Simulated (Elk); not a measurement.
# Band table of Re (fcc type)

```
CELL_PARAMETERS angstrom
0.00000 1.92784 1.92784
1.92784 0.00000 1.92784
1.92784 1.92784 0.00000
ATOMIC_POSITIONS crystal
Re 0.00000 0.00000 0.00000
```

This is a prototype cell at a chosen volume, and whether it is the ground state is a separate question.

All numbers are LDA results (with spin–orbit coupling) from Elk 11.2.3 (with local patches), with a Γ-centred 17×17×17 k mesh, Fermi–Dirac smearing of 0.082 eV, R·Kmax = 7.5, lmax = 8, sphere radii Re 2.38 bohr, no spin polarisation. Methods: all-electron APW+lo with Dirac cores.

This run: fcc.

Elk adds spin–orbit coupling in a second variation, which leaves splittings of heavy p states low (gaps of thallium halides came out 0.2 eV above those of Dirac's equation). Elk's basis wasn't converged run by run.

Path points, in fractions of the reciprocal vectors: Γ (0.000, 0.000, 0.000), X (0.500, 0.000, 0.500), U (0.625, 0.250, 0.625), K (0.375, 0.375, 0.750), L (0.500, 0.500, 0.500), W (0.500, 0.250, 0.750). The distance column jumps between branches of the path. Levels in eV from the Fermi level; bands 23 to 34, counted from the lowest band of the run. The gap is zero.

```
# k(1/Å) point b23 b24 b25 b26 b27 b28 b29 b30 b31 b32 b33 b34
0.000 Γ -10.33 -10.33 -2.31 -2.31 -2.31 -2.31 -1.71 -1.71 1.33 1.33 1.33 1.33
0.233 - -10.00 -10.00 -2.50 -2.50 -2.12 -2.12 -1.61 -1.61 0.96 0.96 1.43 1.43
0.466 - -9.06 -9.06 -3.20 -3.20 -1.62 -1.62 -1.05 -1.05 0.08 0.08 1.74 1.74
0.698 - -7.76 -7.76 -4.10 -4.10 -1.36 -1.36 -0.24 -0.24 -0.06 -0.06 2.21 2.21
0.931 - -6.74 -6.74 -4.97 -4.97 -1.42 -1.42 0.86 0.86 1.22 1.22 2.81 2.81
1.164 - -6.65 -6.65 -5.66 -5.66 -0.13 -0.13 2.35 2.35 2.65 2.65 3.48 3.48
1.397 - -6.97 -6.97 -6.09 -6.09 1.85 1.85 3.58 3.58 3.83 3.83 4.52 4.52
1.630 X -7.13 -7.13 -6.24 -6.24 2.95 2.95 3.80 3.80 4.47 4.47 5.18 5.18
1.822 - -6.95 -6.95 -6.07 -6.07 1.75 1.75 3.45 3.45 4.65 4.65 6.11 6.11
2.014 - -6.51 -6.51 -5.53 -5.53 0.20 0.20 2.51 2.51 4.25 4.25 8.07 8.07
2.206 U -5.96 -5.96 -4.72 -4.72 -1.15 -1.15 1.44 1.44 3.57 3.57 7.73 7.73
3.204 K -5.96 -5.96 -4.72 -4.72 -1.15 -1.15 1.44 1.44 3.57 3.57 7.73 7.73
3.420 - -5.27 -5.27 -3.95 -3.95 -2.34 -2.34 0.44 0.44 2.67 2.67 6.82 6.82
3.636 - -4.84 -4.84 -3.62 -3.62 -3.15 -3.15 -0.23 -0.23 1.69 1.69 6.50 6.50
3.852 - -5.47 -5.47 -3.58 -3.58 -2.99 -2.99 -0.54 -0.54 0.70 0.70 5.47 5.47
4.068 - -6.72 -6.72 -3.61 -3.61 -2.24 -2.24 -0.48 -0.48 -0.13 -0.13 3.74 3.74
4.284 - -8.06 -8.06 -3.31 -3.31 -1.80 -1.80 -0.87 -0.87 0.04 0.04 2.23 2.23
4.500 - -9.24 -9.24 -2.83 -2.83 -1.91 -1.91 -1.31 -1.31 0.59 0.59 1.47 1.47
4.716 - -10.05 -10.05 -2.42 -2.42 -2.19 -2.19 -1.64 -1.64 1.11 1.11 1.33 1.33
4.932 Γ -10.33 -10.33 -2.31 -2.31 -2.31 -2.31 -1.71 -1.71 1.33 1.33 1.33 1.33
5.167 - -9.99 -9.99 -2.43 -2.43 -2.19 -2.19 -1.63 -1.63 1.17 1.17 1.24 1.24
5.403 - -9.08 -9.08 -2.79 -2.79 -1.97 -1.97 -1.30 -1.30 0.91 0.91 1.20 1.20
5.638 - -7.96 -7.96 -2.90 -2.90 -1.98 -1.97 -1.22 -1.22 1.23 1.23 1.67 1.67
5.873 - -7.26 -7.26 -2.24 -2.24 -2.06 -2.06 -1.54 -1.54 2.24 2.24 2.69 2.69
6.108 - -7.12 -7.12 -2.50 -2.50 -1.86 -1.86 -0.50 -0.49 3.29 3.29 3.73 3.73
6.343 L -7.14 -7.14 -2.61 -2.61 -1.98 -1.98 0.40 0.40 3.73 3.73 4.19 4.19
6.535 - -6.91 -6.91 -2.71 -2.71 -1.95 -1.95 -0.09 -0.09 3.84 3.84 4.68 4.68
6.727 - -6.30 -6.30 -3.26 -3.26 -1.55 -1.55 -0.96 -0.96 3.69 3.69 6.04 6.04
6.919 - -5.43 -5.43 -4.00 -4.00 -2.01 -2.01 -0.59 -0.59 3.45 3.45 7.62 7.62
7.112 - -4.65 -4.65 -4.50 -4.50 -2.72 -2.72 0.18 0.18 3.51 3.51 8.94 8.94
7.304 - -5.07 -5.07 -3.72 -3.72 -3.19 -3.19 0.28 0.28 4.26 4.26 9.26 9.26
7.496 W -5.22 -5.22 -3.44 -3.44 -3.30 -3.30 0.13 0.13 4.75 4.75 10.34 10.34
7.699 - -5.61 -5.61 -4.58 -4.58 -1.89 -1.89 0.79 0.79 4.77 4.77 9.51 9.51
7.903 - -6.35 -6.35 -5.49 -5.49 -0.20 -0.20 2.16 2.16 4.78 4.78 7.90 7.90
8.107 - -6.92 -6.92 -6.05 -6.05 1.61 1.61 3.38 3.38 4.77 4.77 6.11 6.11
8.310 X -7.13 -7.13 -6.24 -6.24 2.95 2.95 3.80 3.80 4.47 4.47 5.18 5.18
```

The Elk run behind this took 2.1 min of wall time on one thread of Arm Neoverse V2. Command: `OMP_NUM_THREADS=1 elk`. The host was shared, so the time is rough.
